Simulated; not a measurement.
Theory: DFT PBE, scalar-relativistic, plane waves, PAW. Settings: cutoff 420 eV, Γ-centred meshes spaced at most about 0.3 Å⁻¹, and about 0.25 Å⁻¹ or finer for metals (2π included), Gaussian smearing. No spin polarisation.

Temperature and zero-point effects are left out.

Compare these two cells of Be₃B, each relaxed at this level.

1.

```xyz
4
Lattice="3.0678 0.0000 0.0000 0.0000 3.0678 0.0000 0.0000 0.0000 3.0678" Properties=species:S:1:pos:R:3 pbc="T T T"
Be    0.0000    1.5339    1.5339
Be    1.5339    0.0000    1.5339
Be    1.5339    1.5339    0.0000
B     0.0000    0.0000    0.0000
```

2.

```xyz
4
Lattice="3.5597 0.0000 0.0000 0.0000 3.5597 0.0000 0.0000 0.0000 3.5597" Properties=species:S:1:pos:R:3 pbc="T T T"
Be    0.0000    1.7799    0.0000
Be    0.0000    0.0000    1.7799
Be    1.7799    0.0000    0.0000
B     0.0000    0.0000    0.0000
```

Problem. Which would you expect to be lower, and how large is the difference?

Solution. Cell 1 is lower, by 36 meV/atom. Cell 1 has the Cu3Au (L1_2) type, space group Pm-3m (No. 221), 7.2 Å³/atom and no gap on its mesh; cell 2 has the anti-ReO3 type, space group Pm-3m (No. 221), 11.3 Å³/atom and no gap. Counting Be atoms around B (those within 1.25 times the shortest such distance or 1.15 times the sum of covalent radii; the shortest distance is added where it is long for a bond), cell 1 has B 12 from 2.2 Å and cell 2 has B 6. The denser one is the lower, and pressure would at first widen the difference. Even the lower one lies +0.23 eV/atom against the reference forms of the elements (uncorrected), so neither is stable at this level. In cell 1, Be has 4 B at 2.17 Å and 8 Be at 2.17 Å; around B lie 12 Be at 2.17 Å. In cell 2, Be is surrounded by 2 B at 1.78 Å; B has 6 Be at 1.78 Å. Both come from invented guesses.

Cells relaxed within their symmetry can be saddle points.
